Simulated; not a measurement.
Level of theory: DFT PBE, scalar-relativistic, plane waves, PAW. Settings: cutoff 420 eV, Γ-centred meshes spaced at most about 0.3 Å⁻¹, and about 0.25 Å⁻¹ or finer for metals (2π included), Gaussian smearing. No spin polarisation.

All energies are static (0 K, no zero-point motion).

Question: Which of these relaxed structures of Ti2Te2Pt is the lowest in energy?
A.

```cif
data_structure
_symmetry_space_group_name_H-M 'P4/mmm'
_symmetry_Int_Tables_number 123
_cell_length_a 3.8109
_cell_length_b 3.8109
_cell_length_c 7.6710
_cell_angle_alpha 90.000
_cell_angle_beta 90.000
_cell_angle_gamma 90.000
_cell_volume 111.40
loop_
_atom_site_label
_atom_site_type_symbol
_atom_site_symmetry_multiplicity
_atom_site_Wyckoff_symbol
_atom_site_fract_x
_atom_site_fract_y
_atom_site_fract_z
_atom_site_occupancy
Ti1 Ti 2 e 0.50000 0.00000 0.50000 1
Te1 Te 2 h 0.50000 0.50000 0.77715 1
Pt1 Pt 1 a 0.00000 0.00000 0.00000 1
```

B.

```cif
data_structure
_symmetry_space_group_name_H-M 'P-3m1'
_symmetry_Int_Tables_number 164
_cell_length_a 4.3552
_cell_length_b 4.3552
_cell_length_c 7.7912
_cell_angle_alpha 90.000
_cell_angle_beta 90.000
_cell_angle_gamma 120.000
_cell_volume 127.98
loop_
_atom_site_label
_atom_site_type_symbol
_atom_site_symmetry_multiplicity
_atom_site_Wyckoff_symbol
_atom_site_fract_x
_atom_site_fract_y
_atom_site_fract_z
_atom_site_occupancy
Ti1 Ti 2 d 0.66667 0.33333 0.11764 1
Te1 Te 2 d 0.33333 0.66667 0.28098 1
Pt1 Pt 1 a 0.00000 0.00000 0.00000 1
```

Answer: B. The other, A, lies 0.72 eV/atom higher. Forms: B P-3m1; A P4/mmm. Counting Te atoms around Pt and Ti (those within 1.25 times the shortest such distance or 1.15 times the sum of covalent radii; a plus sign parts nearer from farther groups; the shortest distance is added where it is long for a bond): B has Ti 3+1, Pt 6 from 3.3 Å; A has Ti 4, Pt 8. Both come from invented guesses.

No dispersion correction is applied, so the spacing and binding between layers, chains or molecules are poorly described (P-3m1), and this can change margins and order among such cells. Spin–orbit coupling, which can matter for Pt and Te, is left out. Cells relaxed within their symmetry can be saddle points. Some structure types and database cells were kept out of the candidates from the start, so a known form may be missing.
